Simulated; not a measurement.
# Ba₂ZrTiO₆ (tetragonal BaTiO3 sites, Pmm2) by several functionals

All numbers come from an electronic-structure code. The cell comes from a prototype generator: it can be a known phase or a hypothetical one. No magnetic order is allowed.

Structure: a 10-atom cell of Ba₂ZrTiO₆ built on tetragonal BaTiO3 (relaxed group Pmm2), at its r2SCAN minimum. It is orthorhombic, Pmm2 (No. 25); conventional cell a = 4.114 Å, b = 8.133 Å, c = 4.181 Å, 13.99 Å³ an atom. Ba has 12 O at 2.82–3.01 Å; Ti has 6 O at 1.81–2.37 Å; O has 2 Ti at 2.06 Å and 4 Ba at 2.82–2.91 Å; O has 1 Ti at 1.95 Å and 1 Zr at 2.13 Å and 4 Ba at 2.86–3.00 Å; O has 2 Ti at 1.81–2.37 Å and 4 Ba at 2.85 Å; Zr has 6 O at 2.06–2.13 Å; O has 2 Zr at 2.06 Å and 4 Ba at 2.93–3.01 Å; O has 2 Zr at 2.07–2.11 Å and 4 Ba at 2.95 Å.

```xyz
10
Lattice="4.1142 0.0000 0.0000 0.0000 8.1334 0.0000 0.0000 0.0000 4.1811" Properties=species:S:1:pos:R:3 pbc="T T T"
Ba    2.0571    1.9592    1.7420
Ti    0.0000    0.0000    3.7268
O     2.0571    0.0000    3.8940
O     0.0000    1.9385    3.9313
O     0.0000    0.0000    1.9147
Ba    2.0571    6.1742    1.7420
Zr    0.0000    4.0667    3.8704
O     2.0571    4.0667    3.8886
O     0.0000    6.1949    3.9313
O     0.0000    4.0667    1.7970
```

On this one geometry the levels give:
```tsv
level	k mesh	gap (eV)	kind	edges	least direct gap (eV)
PBE	6×4×6	2.42	indirect	U → Γ	2.78
PBE+SOC	6×4×6	2.42	indirect	U → Γ	2.76
r2SCAN	6×4×6	2.83	indirect	U → Γ	3.20
HSE06	4×2×4	3.91	indirect	U → Γ	4.30
PBE0	4×2×4	4.66	indirect	U → Γ	5.05
```
PBE: smearing of 0.02 eV; the others have fixed occupations.
Wave cutoffs: 420 eV, 500 eV (r2SCAN).

The HSE06 gap is indirect, 3.91 eV (U to Γ), below the direct gap of 4.30 eV at Γ. Spin-orbit coupling changes the PBE gap by 0.00 eV, to 2.42 eV.

r2SCAN covers 27 % of the step from PBE to HSE06. Spin-orbit coupling moves the least or the direct gap by up to 0.02 eV, so it can be left out where a tenth of an eV counts. Among these functionals the gap stays indirect.

On the PBEsol cell (a = 4.091 Å, b = 8.085 Å, c = 4.149 Å), with PBEsol: One optical level at Γ is imaginary (228i cm⁻¹, printed negative): the cell isn't a minimum and would distort. The clamped-ion dielectric constant comes out as 5.50, 5.48 and 5.14 along x, y and z. Born charges, averaged over directions: Ba +2.77, Ti +5.89, O -3.08 to -2.66, Zr +6.40 e. The program notes that the ground state's band table doesn't vouch for all the bands that the response reads.

Only the levels marked +SOC include spin-orbit coupling.

The meshes of the hybrids are coarse, so their gaps aren't converged to the digits shown.

Timing: 9 timed runs behind this needed 25 s to 2.7 min of wall time each (median 66 s), on 2 threads of AMD EPYC 7R13 (Zen 3), plus one NVIDIA H100 GPU for 4 of the runs. Of these: PBE band structure (10 atoms), 29 s on 2 threads; r2SCAN single point (10 atoms), 37 s on 2 threads; PBE0 single point (10 atoms), 66 s on one NVIDIA H100 GPU, with 2 threads; PBEsol phonon run, 85 s on one NVIDIA H100 GPU, with 2 threads; r2SCAN relaxation (10 atoms), 2.6 min on 2 threads; PBE relaxation (10 atoms), 2.7 min on 2 threads. Launch command of the longest: `dft run input.yaml --threads 2 --pin off --max-ram 29491MiB --backend cpu --events-out ev --progress --plain --runs-dir out`. This isn't a like-for-like benchmark. The hosts were shared with other jobs. The program was a development build.
